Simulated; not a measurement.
The calculation used DFT PBE, scalar-relativistic, plane waves, PAW. All cells share a 420 eV cutoff and Γ-centred k meshes spaced at most about 0.3 Å⁻¹ (about 0.25 or finer for metals, 2π included). No spin polarisation.

Energies over the elements count from the elements' standard structures at the same level (N₂ as a molecule), with no fitted energy shifts.

Temperature and zero-point effects are left out. Larger cells and other orderings weren't all tried, so the list isn't exhaustive.

A search for Al2B2N gave 8 distinct relaxed structures. Coordination counts B or N atoms around Al (for each partner element, those within 1.25 times its shortest distance or 1.15 times the sum of covalent radii, where it is the nearest in units of that sum or under 1.3; a slash parts the counts of unlike sites). Cells relaxed within their symmetry can be saddle points.

Question: What is the best candidate for Al2B2N?

Answer: The one with space group P-3m1 (No. 164), reached from: MgZn2Sb2 type (P-3m1). It has a = 2.977 Å, c = 5.915 Å, 9.1 Å³/atom, no gap on the mesh. Around Al lie 1 B at 2.03 Å, 3 N at 2.07 Å and 3 B at 2.33 Å; around B lie 3 B at 1.78 Å, 1 Al at 2.03 Å and 3 Al at 2.33 Å; N is surrounded by 6 Al at 2.07 Å. Its energy over the elements is −0.34 eV/atom. Whether it is stable depends on the other phases of the system, which aren't compared here. An observed structure of this formula, if there is one, may be missing.

Space group P-3m1 (No. 164). a = 2.977 Å, b = 2.977 Å, c = 5.915 Å, α = 90.00°, β = 90.00°, γ = 120.00°
```
atom  site  symmetry       x       y       z
  Al    2d       3m.  0.3333  0.6667  0.8042
   B    2d       3m.  0.3333  0.6667  0.4617
   N    1a      -3m.  0.0000  0.0000  0.0000
```

Question: How much higher is the P1 structure with 12.5 Å³/atom and coordination Al 5/6 (reached from: a relaxed cell, shaken at random and relaxed again)?

Answer: 0.33 eV/atom. It has no gap on its mesh. It holds B–B pairs (shortest 1.59 Å).

Question: How much higher is the P4/mmm structure with 9.0 Å³/atom and coordination Al 8 (reached from: random cell)?

Answer: 0.76 eV/atom. It has no gap on its mesh. It holds B–B nets (shortest 1.93 Å).
